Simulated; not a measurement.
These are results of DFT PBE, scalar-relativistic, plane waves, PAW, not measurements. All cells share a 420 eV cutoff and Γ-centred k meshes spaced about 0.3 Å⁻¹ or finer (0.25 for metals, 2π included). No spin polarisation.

Structures of Si₄B, relaxed with PBE:

#1.

```cif
data_structure
_symmetry_space_group_name_H-M 'R-3m:H'
_symmetry_Int_Tables_number 166
_cell_length_a 3.6412
_cell_length_b 3.6412
_cell_length_c 45.6593
_cell_angle_alpha 90.000
_cell_angle_beta 90.000
_cell_angle_gamma 120.000
_cell_volume 524.26
loop_
_atom_site_label
_atom_site_type_symbol
_atom_site_symmetry_multiplicity
_atom_site_Wyckoff_symbol
_atom_site_fract_x
_atom_site_fract_y
_atom_site_fract_z
_atom_site_occupancy
Si1 Si 6 c 0.66667 0.33333 0.69878 1
Si2 Si 6 c 0.66667 0.33333 0.75083 1
Si3 Si 6 c 0.00000 0.00000 0.82323 1
Si4 Si 6 c 0.00000 0.00000 0.77173 1
B1 B 6 c 0.33333 0.66667 0.68512 1
```

#2.

```cif
data_structure
_symmetry_space_group_name_H-M 'I4_1/a:1'
_symmetry_Int_Tables_number 88
_cell_length_a 8.1615
_cell_length_b 8.1615
_cell_length_c 5.1143
_cell_angle_alpha 90.000
_cell_angle_beta 90.000
_cell_angle_gamma 90.000
_cell_volume 340.66
loop_
_atom_site_label
_atom_site_type_symbol
_atom_site_symmetry_multiplicity
_atom_site_Wyckoff_symbol
_atom_site_fract_x
_atom_site_fract_y
_atom_site_fract_z
_atom_site_occupancy
Si1 Si 16 f 0.18481 0.08989 0.22380 1
B1 B 4 a 0.00000 0.00000 0.00000 1
```

With PBE the energies per atom relative to #1 are: #2 −126 meV.

**Question.** Does r2SCAN, as single points on these cells at 500 eV, keep the order?

**Answer.** The order stays #2 < #1.

```csv
cell,group,"coarse PBE screen (meV/atom, to 10)","PBE, fine mesh (meV/atom)",r2SCAN at the PBE cell (meV/atom),r2SCAN pressure (GPa),gap PBE (eV),gap r2SCAN (eV)
#1,R-3m,0,0,0,-1.1,0.00,0.00
#2,I4_1/a,-130,-126,-131,-1.2,0.00,0.00
```

Energies count from #1, gaps are read on the mesh, and pressure is positive in compression.

Even the lowest cell shown lies +0.14 eV/atom against the elements' standard structures at this level. With atoms moved at random, #2 came back. #1 had no clear such test and can be a saddle point.

Wall time of the runs, where recorded: r2SCAN single point (2 runs, 10 atoms), 29 to 63 s each on one thread; PBE cell relaxation (2 runs, 10 atoms), 52 s to 2.2 min each on one thread; PBE phonon run, 14 min on 3 threads. They ran on Intel Xeon 6975P-C (Granite Rapids). Launch command of the longest: `dft run input.yaml --threads 3 --pin off --max-ram 7680MiB --backend cpu --events-out ev --progress --plain --runs-dir out`. This isn't a like-for-like benchmark. The hosts were shared, and the program was a development build.
